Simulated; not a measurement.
# InGaSe2: the cost of one run

Method: DFT PBE, scalar-relativistic, plane waves, PAW.

**1. The structure to begin with**

Symmetry: P-6m2, No. 187, hexagonal system. The conventional cell has a = 5.013 Å, b = 5.013 Å, c = 5.596 Å, α = 90.00°, β = 90.00°, γ = 120.00°. In (site symmetry -6m2) is surrounded by 5 Se at 2.80 to 2.89 Å. Ga (site symmetry -6m2) has 3 Se at 2.89 Å as nearest neighbours. Se (site symmetry -6m2) has 3 In at 2.89 Å as nearest neighbours. Se (site symmetry -6m2) has 2 In at 2.80 Å and 3 Ga at 2.89 Å as nearest neighbours.

As a file:

```cif
data_structure
_symmetry_space_group_name_H-M 'P 1'
_symmetry_Int_Tables_number 1
_cell_length_a 5.0134
_cell_length_b 5.0134
_cell_length_c 5.5957
_cell_angle_alpha 90.000
_cell_angle_beta 90.000
_cell_angle_gamma 120.000
_cell_volume 121.80
loop_
_atom_site_label
_atom_site_type_symbol
_atom_site_fract_x
_atom_site_fract_y
_atom_site_fract_z
_atom_site_occupancy
In1 In 0.66667 0.33333 0.00000 1
Ga1 Ga 0.33333 0.66667 0.50000 1
Se1 Se 0.00000 0.00000 0.00000 1
Se2 Se 0.66667 0.33333 0.50000 1
```

A structure generator made this guess: random cell by space group and Wyckoff sites (P-6m2, No. 187). Lengths come from tabulated atomic sizes and are only a guess.

**2. Probe: one point on a coarse mesh**

input.yaml

```yaml
crystal:
  lattice:
    - [5.01342823, 0.0, 0.0]
    - [-2.50671412, 4.34175621, 0.0]
    - [0.0, 0.0, 5.59567474]
  atoms:
    - { symbol: In, position: [0.66666667, 0.33333333, 0.0] }
    - { symbol: Ga, position: [0.33333333, 0.66666667, 0.5] }
    - { symbol: Se, position: [0.0, 0.0, 0.0] }
    - { symbol: Se, position: [0.66666667, 0.33333333, 0.5] }
basis:
  ecutwfc: 420
kpoints:
  mp_grid: { grid: [6, 6, 4] }
hamiltonian:
  xc: pbe
scf:
  occupations: { method: gaussian, width: 0.1 }
  lower_state_search: "off"
output:
  forces: true
  stress: true
  eigenvalues: true
```

Launch:

```bash
dft run input.yaml --threads 1 --pin off --max-ram 2560MiB --backend cpu --events-out ev --progress --plain --runs-dir out
```

What time and memory should one allow on 1 thread of AMD EPYC 9R45 (Zen 5), shared host?

About 3.7 s, with a peak of 0.43 GiB.
